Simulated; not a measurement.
**Orderings of Si2Ge on the diamond lattice**

Computed with DFT PBE, scalar-relativistic, plane waves, PAW. All cells share a 420 eV cutoff and Γ-centred k meshes spaced about 0.3 Å⁻¹ or finer (0.25 for metals, 2π included). No spin polarisation.

These are static total energies at zero pressure. Each row is a relaxed arrangement of Si and Ge on shared sites of the diamond type. The column n gives the unlike atoms among the 4 nearest shared sites, averaged over those sites; energies count from the lowest row.

```tsv
row	space group	source	atoms	n (of 4)	V (Å³/atom)	gap on mesh (eV)	ΔE (meV/atom)
1	P-3m1 (No. 164)	invented	6	0.67	21.46	0.43	4.9
2	Imma (No. 74)	invented	6	1.33	21.44	0.49	0.0
3	I4_1/amd (No. 141)	invented	6	2.67	21.41	0.49	?
```

The cell of row 3:

```cif
data_structure
_symmetry_space_group_name_H-M 'I4_1/amd:1'
_symmetry_Int_Tables_number 141
_cell_length_a 3.9272
_cell_length_b 3.9272
_cell_length_c 16.6619
_cell_angle_alpha 90.000
_cell_angle_beta 90.000
_cell_angle_gamma 90.000
_cell_volume 256.97
loop_
_atom_site_label
_atom_site_type_symbol
_atom_site_symmetry_multiplicity
_atom_site_Wyckoff_symbol
_atom_site_fract_x
_atom_site_fract_y
_atom_site_fract_z
_atom_site_occupancy
Si1 Si 8 e 0.50000 0.00000 0.08482 1
Ge1 Ge 4 a 0.00000 0.00000 0.00000 1
```

Question: Estimate the missing energy, and say where the row ranks.

Answer: 4.4 meV/atom, above row 2 and level, within the noise, with row 1. The count n alone doesn't order these rows. Row 3: Si is surrounded by 2 Si at 2.38 Å and 2 Ge at 2.42 Å; Ge is surrounded by 4 Si at 2.42 Å.

Kohn–Sham gaps at this level usually fall short of measured ones. Only small cells were tried; in real samples the shared sites are often disordered. Some candidate types were left out of the draw beforehand, so a known form may be missing.

Timing: 6 of the runs behind this (PBE cell relaxation; inputs of 6 atoms) needed 5.6 s to 1.9 min of wall time each (median 19 s), on one thread of Intel Xeon 6975P-C (Granite Rapids). Launch command: `dft run input.yaml --threads 1 --pin off --max-ram 2560MiB --backend cpu --events-out ev --progress --plain --runs-dir out`. The hosts were shared with other jobs. The program was a development build.
